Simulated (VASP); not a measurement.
**KCl in VASP: one cell, several levels of theory**

Rocksalt KCl is computed at one geometry. Runs: PBE, r2SCAN, LDA, PBEsol, the dielectric response in PBE.

Program: VASP 6.6.1. PAW datasets, plane waves. Computed at 0 K without zero-point motion; spin polarisation is off.

### 1 The system as given

The cell comes from an earlier relaxation with r2SCAN in another program.

Space group Fm-3m (No. 225), cubic; a = 6.290 Å in the conventional setting, 31.10 Å³ an atom. K has 6 Cl at 3.14 Å; Cl has 6 K at 3.14 Å.

Structure file:

Space group Fm-3m (No. 225). a = 6.290 Å, b = 6.290 Å, c = 6.290 Å, α = 90.00°, β = 90.00°, γ = 90.00°
```json
{"atom": "K", "site": "4a", "symmetry": "m-3m", "x": "0.0000", "y": "0.0000", "z": "0.0000"}
{"atom": "Cl", "site": "4b", "symmetry": "m-3m", "x": "0.5000", "y": "0.0000", "z": "0.0000"}
```

### 2 PBE at this geometry

INCAR reads:

```
ENCUT = 520.000000
SIGMA = 0.020000
EDIFF = 1.00e-07
GGA = PE
PREC = Accurate
IBRION = -1
ISIF = 2
ISMEAR = -1
NBANDS = 15
NELM = 120
NSW = 0
LASPH = .TRUE.
LCHARG = .TRUE.
LELF = .TRUE.
LWAVE = .FALSE.
LREAL = .FALSE.
```

KPOINTS reads:

```
KPOINTS created by Atomic Simulation Environment
0
Gamma
8 8 8
0 0 0
```

KPOINTS_OPT reads:

```
special points
6
Reciprocal
0.0000000000 0.0000000000 0.0000000000 1
0.5000000000 0.0000000000 0.5000000000 1
0.5000000000 0.2500000000 0.7500000000 1
0.3750000000 0.3750000000 0.7500000000 1
0.5000000000 0.5000000000 0.5000000000 1
0.6250000000 0.2500000000 0.6250000000 1
```

POSCAR reads:

```
K  Cl
 1.0000000000000000
     0.0000000000000000    3.1448483195468158    3.1448483195468158
     3.1448483195468158    0.0000000000000000    3.1448483195468158
     3.1448483195468158    3.1448483195468158    0.0000000000000000
 K   Cl
   1   1
Cartesian
 -0.0000000000000000 -0.0000000000000000 -0.0000000000000000
  3.1448483195468158  3.1448483195468158  3.1448483195468158
```

The run uses the recommended PBE PAW datasets (16 valence electrons a neutral cell).

The run is started by

```bash
$ mpirun -np 1 vasp_std
```

### 3 r2SCAN at this geometry

INCAR reads:

```
ENCUT = 520.000000
SIGMA = 0.010000
EDIFF = 1.00e-07
ALGO = Normal
METAGGA = R2SCAN
PREC = Accurate
IBRION = -1
ISIF = 2
ISMEAR = 0
NBANDS = 15
NELM = 120
NSW = 0
LASPH = .TRUE.
LCHARG = .FALSE.
LWAVE = .FALSE.
LREAL = .FALSE.
```

KPOINTS is that of step 2.

KPOINTS_OPT is that of step 2.

POSCAR is that of step 2.

### 4 LDA at this geometry

INCAR: that of step 3 with these lines changed.

```diff
@@ -3,4 +3,3 @@
 EDIFF = 1.00e-07
-ALGO = Normal
-METAGGA = R2SCAN
+GGA = CA
 PREC = Accurate
```

KPOINTS is that of step 3.

KPOINTS_OPT is that of step 3.

POSCAR is that of step 3.

Potentials: the recommended LDA PAW datasets, 16 valence electrons in the neutral cell.

### 5 PBEsol at this geometry

INCAR: that of step 4 with these lines changed.

```diff
@@ -3,3 +3,3 @@
 EDIFF = 1.00e-07
-GGA = CA
+GGA = PS
 PREC = Accurate
```

KPOINTS is that of step 4.

KPOINTS_OPT is that of step 4.

POSCAR is that of step 4.

The run uses the recommended PBE PAW datasets (16 valence electrons a neutral cell).

### 6 Linear response to a field, PBE

INCAR reads:

```
ENCUT = 520.000000
SIGMA = 0.010000
EDIFF = 1.00e-08
GGA = PE
PREC = Accurate
IBRION = -1
ISIF = 2
ISMEAR = 0
NBANDS = 15
NELM = 120
NSW = 0
LASPH = .TRUE.
LCHARG = .FALSE.
LEPSILON = .TRUE.
LWAVE = .FALSE.
LREAL = .FALSE.
```

KPOINTS reads:

```
KPOINTS created by Atomic Simulation Environment
0
Gamma
10 10 10
0 0 0
```

POSCAR is that of step 5.

**Question.** What will these runs give? Wanted: for each run, gap; pressure.

**Answer**, as computed:

| level | gap (eV) | pressure (GPa) |
| --- | --- | --- |
| PBE | 5.19 | 0.81 |
| r2SCAN | 5.83 | 0.00 |
| LDA | 4.75 | -1.90 |
| PBEsol | 5.03 | -0.35 |

| quantity | VASP |
| --- | --- |
| ε∞, PBE | 2.33 |
| Born charge of K (e) | +1.13 |
| Born charge of Cl (e) | -1.13 |

In words: The gap spans 4.75 eV (LDA) to 5.83 eV (r2SCAN). A measured gap is 8.68 eV (a printed reference work, monograph). The misses are: PBE -3.49, r2SCAN -2.84, LDA -3.93, PBEsol -3.65 eV; r2SCAN comes nearest. The calculation is for fixed nuclei; the measurement holds lattice motion too. The pressure is highest with PBE (0.8 GPa) and lowest with LDA (-1.9 GPa), which orders the cells that they would relax to. A mean ε∞ of 2.3 means a refractive index near 1.53 below the gap.

**Sources of the measured values.**

A printed reference work, monograph reports, for a bulk crystal of KCl: band gap 8.68 eV.

Run times: 5 timed runs behind this (inputs of 2 atoms) took 32 s to 15 min of wall time each (median 44 s), on one MPI rank of Intel Xeon Platinum 8488C. Of these: LDA single point, 32 s; PBEsol single point, 38 s; PBE single point, 44 s; r2SCAN single point, 1.9 min. Each time covers all that its run computed. The hosts were shared, so the times are rough.
